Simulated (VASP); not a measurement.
Input of a VASP 6.6.1 run:

Contents of POSCAR:

```
InAs
1.0
    0.0000000000      3.0542329978      3.0542329978
    3.0542329978      0.0000000000      3.0542329978
    3.0542329978      3.0542329978      0.0000000000
In As
1 1
Direct
    0.0000000000      0.0000000000      0.0000000000
    0.2500000000      0.2500000000      0.2500000000
```

File INCAR.step1:

```
ALGO = Normal
EDIFF = 1E-5
ENCUT = 550
GGA = PE
GGA_COMPAT = F
ISMEAR = -5
LASPH = T
LCHARG = F
LREAL = F
LWAVE = T
NBANDS = 16
NELM = 120
PREC = Accurate
SIGMA = 0.01
```

The input INCAR.step2:

```
ALGO = Normal
EDIFF = 1E-6
ENCUT = 550
GGA_COMPAT = F
ISIF = 2
ISMEAR = -5
ISTART = 1
LASPH = T
LCHARG = T
LELF = T
LMIXTAU = T
LREAL = F
LVHAR = T
LWAVE = F
METAGGA = R2SCAN
NBANDS = 16
NELM = 120
PREC = Accurate
SIGMA = 0.01
```

The input KPOINTS:

```
k-points
0
Gamma
  10 10 10
```

Potentials or basis: VASP PAW PBE potentials, release 64 (In_d, As).

Launch:

```sh
$ cat potpaw_PBE.64/In_d/POTCAR potpaw_PBE.64/As/POTCAR > POTCAR
$ cp INCAR.step1 INCAR
$ mpirun -np 1 vasp_std > vasp.out
$ cp INCAR.step2 INCAR
$ mpirun -np 1 vasp_std > vasp.out
```

(1) What does it give for the pressure?

(2) Predict the band gap on the k mesh.

## Answers

(1) 0.0 GPa.

(2) 0.08 eV.

Caveat: semilocal functionals underestimate gaps, and a narrow one can read as zero; the PAW data sets were made with another functional, which shifts forces and pressure a little; spin-orbit coupling is left out, which moves the levels of the heavy elements.

**The experiment to reproduce.**

A printed reference work, data compilation reports, for a bulk crystal of InAs at 4.2 K: band gap 0.418 eV (direct).

Measured gap of InAs: 0.418 eV (direct; 4.2 K; a printed reference work, data compilation). This calculation gives 0.08 eV (-0.34 eV). Spin-orbit coupling on As, In is left out. The value is that of r2SCAN, without temperature or zero-point motion.

The r2SCAN single point behind this (2 atoms in its input) took 4.5 min on one MPI rank of Intel Xeon 8481C. The host was shared, so the time is rough.
